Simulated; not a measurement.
# SrPd2: from a trial structure to a relaxed crystal

Theory: DFT PBE, scalar-relativistic, plane waves, PAW. Cutoff 420 eV, Γ-centred k mesh, Gaussian smearing, no spin polarisation in the final step.

SrPd2 was placed on the marcasite structure type (Pnnm, No. 58), with Sr in place of Fe, Pd in place of S, at a guessed volume.

```
CELL_PARAMETERS angstrom
4.97651 0.00000 0.00000
0.00000 6.07380 0.00000
0.00000 0.00000 3.79167
ATOMIC_POSITIONS crystal
Sr 0.00000 0.00000 0.00000
Sr 0.50000 0.50000 0.50000
Pd 0.20040 0.37870 0.00000
Pd 0.79960 0.62130 0.00000
Pd 0.70040 0.12130 0.50000
Pd 0.29960 0.87870 0.50000
```

Cell and atoms relax at zero pressure; the relaxation can't lower the symmetry of the start. After a coarse first stage the cell is made exact in the group found at 0.06 Å.

Energies over the elements count from the elements' standard structures at the same level, with no empirical corrections.

Describe the relaxed structure.

It ends in I4/mmm (No. 139). The result has the MoSi2 (C11b) structure. Conventional cell: a = 3.656 Å, c = 9.978 Å. Sr is coordinated by 2 Pd at 3.02 Å, 8 Pd at 3.25 Å and 4 Sr at 3.66 Å; Pd has 4 Pd at 2.79 Å, 1 Sr at 3.02 Å and 4 Sr at 3.25 Å.

```cif
data_structure
_symmetry_space_group_name_H-M 'I4/mmm'
_symmetry_Int_Tables_number 139
_cell_length_a 3.6562
_cell_length_b 3.6562
_cell_length_c 9.9780
_cell_angle_alpha 90.000
_cell_angle_beta 90.000
_cell_angle_gamma 90.000
_cell_volume 133.39
loop_
_atom_site_label
_atom_site_type_symbol
_atom_site_symmetry_multiplicity
_atom_site_Wyckoff_symbol
_atom_site_fract_x
_atom_site_fract_y
_atom_site_fract_z
_atom_site_occupancy
Sr1 Sr 2 a 0.00000 0.00000 0.00000 1
Pd1 Pd 4 e 0.00000 0.00000 0.30312 1
```

What are its volume, energy, density and gap?

The volume per atom is 22.23 Å³ and the density is 7.48 g/cm³. The energy over the elements is -0.33 eV/atom. The gap on the 18×18×18 mesh is 0 eV (a metal).

The final run used a 18×18×18 mesh on its 3-atom cell and 0.10 eV smearing. The k mesh leaves about 4 meV/atom of noise in metals. A structure relaxed within its symmetry needn't be a true minimum.

Cost: 4 runs of about 16 core-minutes in all, on Arm Neoverse V2 (shared hosts).